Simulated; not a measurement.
**¹¹⁹Sn Mössbauer parameters in ZrSnF6 under strain**

Cell: a diffraction structure from the COD, relaxed with PBE at fixed cell and then changed (xy engineering shear strain of -1 %, ions relaxed).

```yaml
crystal:
  lattice:
    - [6.61190, -0.03306, 0.00000]
    - [-0.02625, 5.25030, 0.00000]
    - [-3.74101, 0.01871, 6.37641]
  atoms:
    - { symbol: Zr, position: [0.00050, 0.51851, 0.75033] }
    - { symbol: Zr, position: [0.99950, 0.48149, 0.24967] }
    - { symbol: Sn, position: [0.50397, 0.97780, 0.25194] }
    - { symbol: Sn, position: [0.49603, 0.02220, 0.74806] }
    - { symbol: F, position: [0.23871, 0.80372, 0.91505] }
    - { symbol: F, position: [0.76619, 0.80337, 0.58633] }
    - { symbol: F, position: [0.76129, 0.19628, 0.08495] }
    - { symbol: F, position: [0.23381, 0.19663, 0.41367] }
    - { symbol: F, position: [0.11454, 0.31290, 0.03206] }
    - { symbol: F, position: [0.88397, 0.31191, 0.46748] }
    - { symbol: F, position: [0.88546, 0.68710, 0.96794] }
    - { symbol: F, position: [0.11603, 0.68809, 0.53252] }
    - { symbol: F, position: [0.30097, 0.32177, 0.80938] }
    - { symbol: F, position: [0.69653, 0.32221, 0.68861] }
    - { symbol: F, position: [0.69903, 0.67823, 0.19062] }
    - { symbol: F, position: [0.30347, 0.67779, 0.31139] }
```

Atom numbers follow the list; atoms alike are taken as one site, whose name carries the number of the first.

The numbers come from a DFT calculation (PBE, plane waves and PAW, scalar-relativistic, 420 eV cutoff, Γ-centred 4×4×4 k-points, Fermi–Dirac smearing 0.02 eV).

Isomer shifts (against SnO₂) follow from the electron density at the nucleus, δ = α(ρ − ρ₀), with α = 0.099 mm s⁻¹ a₀³ and ρ₀ = 183191.44 a₀⁻³ from a line fitted to 8 measured compounds at this level of theory (rms miss 0.12 mm/s). ΔE_Q = ½eQV_zz(1 + η²/3)^½ with Q = -0.132 b for the 23.9 keV state.

(1) Where do the absorption lines lie?

## Answers

(1) Sn (2 atoms a cell): δ = 4.30, |ΔE_Q| = 0.69 mm/s, a doublet at 3.95 and 4.65 mm/s.

Without spin–orbit coupling (the program notes it for Sn) the gradients can shift by some per cent, and by up to a factor of two, as the program warns. Shifts outside the range of the fitted compounds (-0.5 to 3.2 mm/s for Sn) are extrapolations.

The relaxation (4 steps) took 59 s of wall time (59 s of CPU time) and 0.89 GiB at its peak, on 1 thread of AMD EPYC 9R45 96-Core Processor (Zen 5) (x86_64; 44 cores open to the job, memory cap 3.0 GiB, no GPU), a shared host with a load of 0.6 a core.
